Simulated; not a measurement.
Theory: DFT PBE, scalar-relativistic, plane waves, PAW. All cells share a 420 eV cutoff and Γ-centred k meshes spaced at most about 0.3 Å⁻¹ (about 0.25 or finer for metals, 2π included). No spin polarisation.

These are static total energies at zero pressure.

Question: Order these relaxed structures of SiF by energy, lowest first, with the energy over the lowest of them.
1.

Space group R-3m:H (No. 166). a = 2.677 Å, b = 2.677 Å, c = 11.695 Å, α = 90.00°, β = 90.00°, γ = 120.00°
| atom | site | symmetry | x | y | z |
| --- | --- | --- | --- | --- | --- |
| Si | 3b | -3m | 0.3333 | 0.6667 | 0.1667 |
| F | 3a | -3m | 0.0000 | 0.0000 | 0.0000 |

2.

Space group Pmma (No. 51). a = 4.821 Å, b = 2.527 Å, c = 5.634 Å, α = 90.00°, β = 90.00°, γ = 90.00°
| atom | site | symmetry | x | y | z |
| --- | --- | --- | --- | --- | --- |
| Si | 2f | mm2 | 0.2500 | 0.5000 | 0.9676 |
| F | 2e | mm2 | 0.2500 | 0.0000 | 0.7147 |

3.

Space group Fm-3m (No. 225). a = 5.035 Å, b = 5.035 Å, c = 5.035 Å, α = 90.00°, β = 90.00°, γ = 90.00°
```tsv
atom	site	symmetry	x	y	z
Si	4a	m-3m	0.0000	0.0000	0.0000
F	4b	m-3m	0.5000	0.0000	0.0000
```

4.

Space group P2_13 (No. 198). a = 5.044 Å, b = 5.044 Å, c = 5.044 Å, α = 90.00°, β = 90.00°, γ = 90.00°
```json
{"atom": "Si", "site": "4a", "symmetry": ".3.", "x": "0.9047", "y": "0.9047", "z": "0.9047"}
{"atom": "F", "site": "4a", "symmetry": ".3.", "x": "0.0965", "y": "0.0965", "z": "0.0965"}
```

Answer: 2 (0 meV/atom), 4 (173 meV/atom), 1 (451 meV/atom), 3 (982 meV/atom). Forms: cell 2 Pmma; cell 4 P2_13; cell 1 R-3m; cell 3 rock salt type, Fm-3m. Counting F atoms around Si (those within 1.25 times the shortest such distance or 1.15 times the sum of covalent radii; the shortest distance is added where it exceeds 1.18 times the sum of covalent radii): cell 2 has Si 2; cell 4 has Si 1; cell 1 has Si 6 from 2.5 Å; cell 3 has Si 6 from 2.5 Å. Cell 2 holds Si–Si nets (shortest 2.44 Å) (bonds between like non-metal atoms; other contacts aren't counted). All come from invented guesses.

No dispersion correction is applied, so the spacing and binding between layers, chains or molecules are poorly described (Pmma, P2_13), and this can change margins and order among such cells. In R-3m, Fm-3m an odd number of electrons in the primitive cell allows no gap without spin; a larger cell or a magnetic state could open one. Cells relaxed within their symmetry can be saddle points. Some types were kept out of the candidates beforehand, so the set may lack a known form.
